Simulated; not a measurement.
An input:

```yaml
crystal:
  lattice:
    - [4.4669254338, 0.0, 0.0]
    - [0.0, 4.4669254338, 0.0]
    - [0.0, 0.0, 4.4669254338]
  atoms:
    - { symbol: Co, position: [0.0, 1.0, 0.0], spin: 1.729 }
    - { symbol: Co, position: [0.5, 0.5, 0.5], spin: 1.729 }
    - { symbol: Co, position: [0.25, 0.0, 0.5], spin: 1.788 }
    - { symbol: Co, position: [0.75, 0.0, 0.5], spin: 1.788 }
    - { symbol: Co, position: [0.5, 0.25, 1.0], spin: 1.788 }
    - { symbol: Co, position: [0.5, 0.75, 0.0], spin: 1.788 }
    - { symbol: Co, position: [1.0, 0.5, 0.25], spin: 1.788 }
    - { symbol: Co, position: [1.0, 0.5, 0.75], spin: 1.788 }
hamiltonian:
  xc: pbe
  pseudopotentials:
    kind: paw
    paw:
      Co: "pseudopotentials/Co.paw"
basis:
  ecutwfc: 420
  fft_grid_basis: typed
kpoints:
  mp_grid: { grid: [8, 8, 8], shift: [0, 0, 0] }
magnetization:
  spin_polarized: true
scf:
  occupations: { method: fermi_dirac, width: 0.05 }
```

Output

```
Engine: dft, x86_64-unknown-linux-gnu
Pseudopotentials: kind: paw
Pseudopotential: Co, paw, valence charge 17, recommended cutoff 420 eV (normal) 
Functional definition: PBE
  parameter kappa = 0.804
  parameter beta = 0.06672455060314922
  exchange = pbe_x(kappa = kappa, mu = beta*pi^2/3)
  correlation = pbe_c(beta = beta)
Crystal: 8 atoms, lattice volume = 89.130 Å³
Basis set: ecut = 420 eV, 1743 PW (Γ)
Bands: 91, of which v1, the nominal top of the filled ones, is band 68 counted from 1 (67 counted from 0)
Symmetry: 48 space group operations
Space group: Pm-3n (ITA 223), of the structure as read, at distance tolerance 4.5e-5 Å
Magnetic group: BNS 223.104 (UNI 1606), of the structure as read, at distance tolerance 4.5e-5 Å
k-points: 35 of 512
Non-local potential: Co, projectors of the file, l = 0: 3, l = 1: 2, l = 2: 3, l = 3: 1
PAW form: soft (Blöchl's): semilocal exchange-correlation on the pseudo side does not see the compensation charge
PAW one-centre angular grid: Co, 590 points (default); XC on 64 Gauss nodes
Initial density: superposition of atomic densities (chi_scale 0.1, normalization cell)
Starting moments: Σ|m| = 14.186 μB on 8 of 8 sites
Initial wavefunctions: pseudopotential atomic-orbital guess
Functional: x = pbe(κ = 0.804, μ = 0.2195149727645171), c = pbe(β = 0.06672455060314922)
SCF iter   1: F=—  HF=-41005.311635 eV  |F-HF|=—  |Δ(HF+E_count)|=         —  Δρ=1.16e-1 (↑1.08e-2 ↓1.16e-1)  dr2=7.66e0  dr2_m=2.54e0  M=14.811 μB ∫|m|=15.296 μB  β_m=0.30  ethr=3.10e-3  ⟨swp⟩=5.3  Hψ=20098  notcnv=0  defer=112
Mixer restart at iter 1: flushing history
spin=Collinear: Kerker preconditioning applied to the charge; magnetization (m = ρ↑ − ρ↓) channel mixes plain (no charge-response kernel on spin).
SCF iter   2: F=—  HF=-41003.217061 eV  |F-HF|=—  |Δ(HF+E_count)|=    2.09e0  Δρ=5.47e-2 (↑3.12e-2 ↓5.47e-2)  dr2=5.83e-1  dr2_m=1.44e0  M=14.655 μB ∫|m|=15.330 μB  β_m=0.42  ethr=3.10e-3  ⟨swp⟩=2.4  Hψ=10190  notcnv=0  defer=622
SCF iter   3: F=—  HF=-41006.269673 eV  |F-HF|=—  |Δ(HF+E_count)|=    3.05e0  Δρ=1.84e-2 (↑1.84e-2 ↓1.01e-2)  dr2=9.30e-2  dr2_m=1.34e-1  M=14.042 μB ∫|m|=14.987 μB  β_m=0.52  ethr=4.29e-4  ⟨swp⟩=2.2  Hψ=9583  notcnv=0  defer=624
SCF iter   4: F=—  HF=-41007.958213 eV  |F-HF|=—  |Δ(HF+E_count)|=    1.69e0  Δρ=1.19e-2 (↑1.19e-2 ↓1.01e-2)  dr2=2.44e-1  dr2_m=8.74e-3  M=13.671 μB ∫|m|=14.790 μB  β_m=0.76  ethr=6.84e-5  ⟨swp⟩=2.2  Hψ=10361  notcnv=0  defer=636
SCF iter   5: F=—  HF=-41008.481094 eV  |F-HF|=—  |Δ(HF+E_count)|=   5.23e-1  Δρ=3.19e-3 (↑2.96e-3 ↓3.19e-3)  dr2=6.62e-3  dr2_m=5.42e-3  M=13.506 μB ∫|m|=14.733 μB  β_m=0.88  ethr=6.84e-5  ⟨swp⟩=2.1  Hψ=12563  notcnv=0  defer=626
SCF iter   6: F=—  HF=-41008.483807 eV  |F-HF|=—  |Δ(HF+E_count)|=   2.71e-3  Δρ=2.05e-3 (↑1.71e-3 ↓2.05e-3)  dr2=6.99e-3  dr2_m=5.69e-5  M=13.519 μB ∫|m|=14.762 μB  β_m=0.68  ethr=4.87e-6  ⟨swp⟩=2.0  Hψ=12596  notcnv=0  defer=658
SCF iter   7: F=—  HF=-41008.482914 eV  |F-HF|=—  |Δ(HF+E_count)|=   8.93e-4  Δρ=5.67e-4 (↑3.99e-4 ↓5.67e-4)  dr2=3.51e-4  dr2_m=9.08e-5  M=13.519 μB ∫|m|=14.763 μB  β_m=0.78  ethr=4.87e-6  ⟨swp⟩=2.0  Hψ=9783  notcnv=0  defer=626
SCF iter   8: F=—  HF=-41008.483024 eV  |F-HF|=—  |Δ(HF+E_count)|=   1.10e-4  Δρ=2.05e-4 (↑1.16e-4 ↓2.05e-4)  dr2=5.07e-5  dr2_m=8.31e-6  M=13.517 μB ∫|m|=14.765 μB  β_m=0.89  ethr=2.58e-7  ⟨swp⟩=2.6  Hψ=8658  notcnv=0  defer=626
SCF iter   9: F=—  HF=-41008.483043 eV  |F-HF|=—  |Δ(HF+E_count)|=   1.89e-5  Δρ=1.23e-4 (↑4.81e-5 ↓1.23e-4)  dr2=1.96e-5  dr2_m=1.43e-6  M=13.516 μB ∫|m|=14.766 μB  β_m=0.95  ethr=3.73e-8  ⟨swp⟩=2.0  Hψ=8624  notcnv=0  defer=626
SCF iter  10: F=—  HF=-41008.483042 eV  |F-HF|=—  |Δ(HF+E_count)|=   1.23e-6  Δρ=8.02e-5 (↑1.63e-5 ↓8.02e-5)  dr2=4.77e-6  dr2_m=1.10e-6  M=13.516 μB ∫|m|=14.765 μB  β_m=0.97  ethr=1.44e-8  ⟨swp⟩=2.0  Hψ=8524  notcnv=0  defer=626
SCF iter  11: F=—  HF=-41008.483042 eV  |F-HF|=—  |Δ(HF+E_count)|=   6.96e-7  Δρ=6.00e-5 (↑1.28e-5 ↓6.00e-5)  dr2=3.38e-6  dr2_m=4.76e-7  M=13.516 μB ∫|m|=14.766 μB  β_m=0.99  ethr=3.50e-9  ⟨swp⟩=1.0  Hψ=6370  notcnv=0  defer=626
SCF iter  12: F=—  HF=-41008.483043 eV  |F-HF|=—  |Δ(HF+E_count)|=   1.59e-7  Δρ=1.59e-5 (↑1.42e-5 ↓1.59e-5)  dr2=4.43e-7  dr2_m=3.15e-9  M=13.516 μB ∫|m|=14.766 μB  β_m=0.78  ethr=2.49e-9  ⟨swp⟩=2.0  Hψ=7931  notcnv=0  defer=626
SCF iter  13: F=—  HF=-41008.483043 eV  |F-HF|=—  |Δ(HF+E_count)|=   1.09e-7  Δρ=1.50e-6 (↑1.50e-6 ↓1.18e-6)  dr2=3.88e-9  dr2_m=8.27e-11  M=13.516 μB ∫|m|=14.766 μB  β_m=0.84  ethr=3.26e-10  ⟨swp⟩=2.0  Hψ=8734  notcnv=0  defer=626
SCF iter  14: F=-41008.483042 eV  HF=-41008.483043 eV  |F-HF|=3.31e-8  |Δ(HF+E_count)|=   1.29e-9  Δρ=5.90e-6 (↑1.05e-6 ↓5.90e-6)  dr2=3.74e-8  dr2_m=5.07e-9  M=13.516 μB ∫|m|=14.766 μB  ethr=2.85e-12  ⟨swp⟩=1.0  Hψ=17471  notcnv=0
SCF 1 converged in 14 iterations: F = -41008.483042 eV  dr2 = 3.74e-8
SCF converged after 14 iterations
Magnetization: 13.5161 μB (74.7580 up, 61.2420 down)
Absolute magnetization: 14.7692 μB (∫|ρ↑−ρ↓|, with the PAW one-centre terms)
Spin contamination: 0.2217 ħ² per cell (⟨S²⟩ above its minimum at these occupations)
Per-site moments (μB) at R_I (Å): [(1.7156939320857245, 1.0300484824162024), (1.7156939320857252, 1.0300484824162024), (1.767569431931068, 0.92130337072125), (1.767569431931068, 0.92130337072125), (1.7675694319310682, 0.92130337072125), (1.7675694319310677, 0.92130337072125), (1.7675694319310675, 0.92130337072125), (1.7675694319310677, 0.92130337072125)]
Free energy (F): -41008.483042 eV
Harris-Foulkes:  -41008.483043 eV  (|F-HF|=3.31e-8)
Internal energy: -41008.410785 eV  (E = F + TS)
E sigma→0 (E₀):  -41008.446914 eV
Entropy (-TS):   -0.072257 eV (-9.032 meV/atom)
Fermi energy:    18.378297 eV
--- Per-component energies (eV) ---
  E_band       = -2027.404935
  E_kinetic    = 3624.277588
  E_local      = -23060.530824  (includes V_loc(G=0)·N_el)
  E_nonlocal   = 3638.633067
  E_hartree    = 9660.745641
  E_xc         = -1269.929341
  E_vxc        = -1638.608602  (∫ρ·V_xc dr)
  E_paw        = -12124.112657  (= ΣΔE_a)
  E_vpaw       = -3912.670879  (= ΣTr[D̂ρ^β])
  E_aug_tail   = 0.000724  (compensation charges beyond the density's cutoff)
  E_ewald      = -21477.494983
  E_smearing   = -0.072257  (= −TS)
  E_closure    = 0.000000  (closes the sum)
  Σ components = -41008.483042   (vs F -41008.483042, Δ=0.00e0)
```

Run time: the run behind this (8 atoms in its input) took 50 s on 2 threads (processor not recorded). The program was a development build.
